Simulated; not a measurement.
# An added Zn started as a split pair with a Cl atom in rocksalt LiCl, 65 atoms, charge 0

All numbers come from an electronic-structure code (PAW, plane waves, no spin–orbit coupling) at the single k point (¼, ¼, ¼) without its symmetry partners. The atoms were relaxed with PBEsol in a fixed cell; other functionals are single points on those atoms unless said otherwise. The valence top and gap of the host come from its small cell on a dense mesh, with the band extrema sought between the mesh points, lined up by the mean potential, PBEsol gap 6.34 eV, r²SCAN gap 7.46 eV.

Cell: a = 10.133 Å, b = 10.133 Å, c = 10.133 Å, α = 90.00°, β = 90.00°, γ = 90.00°.

Nearest atoms after relaxation, from the placed atom (for vacancies from the middle of the vacant sites): Li at 2.46 Å, Li at 2.59 Å, Li at 2.63 Å, Li at 2.63 Å, Cl at 2.64 Å, Cl at 2.65 Å, Cl at 2.68 Å, Cl at 2.74 Å.

Chemical potentials μ are those of reference phases of the elements at zero temperature by the same functional (the usual solids, diamond for C, grey Sn, and the molecules H2, N2, O2, F2, Cl2, Br2 and S8).

| functional | E(defect) − E(host) − Σ nμ + q·E_VBM (eV) | monopole (eV) | alignment (eV) | formation energy at E_F = VBM (eV) | moment (μB) | wall time, shared host |
| --- | --- | --- | --- | --- | --- | --- |
| PBEsol | 4.33 | 0.00 | 0.00 | 4.33 | 0 (no spin) | 43 s on 8 threads of EPYC 9R45 (relaxation) |
| r²SCAN | 4.93 | 0.00 | 0.00 | 4.93 | 0 (no spin) | 12 s on 8 threads of EPYC 9R45 |

r²SCAN one-electron levels near the gap (the ten most localised at most), from the host's valence top:

```
level (eV)  spin  filling  atoms sharing it  element of the atom with most weight
     -0.04  both     2.00              23.6                                spread
      0.11  both     2.00              21.4                                spread
      0.12  both     2.00              18.3                                    Cl
      0.22  both     2.00              16.9                                    Cl
      0.34  both     2.00              14.5                                    Cl
      0.38  both     2.00              10.5                                    Cl
      3.77  both     2.00               4.8                                    Zn
      6.80  both     0.00               6.3                                    Zn
      7.22  both     0.00               7.5                                    Zn
      7.40  both     0.00               7.6                                    Zn
```

All elements are taken at their own reference at once; growth conditions shift these energies, within the limits that competing phases set.

One k point and a cell of this size can leave errors of several tenths of an eV in such numbers.
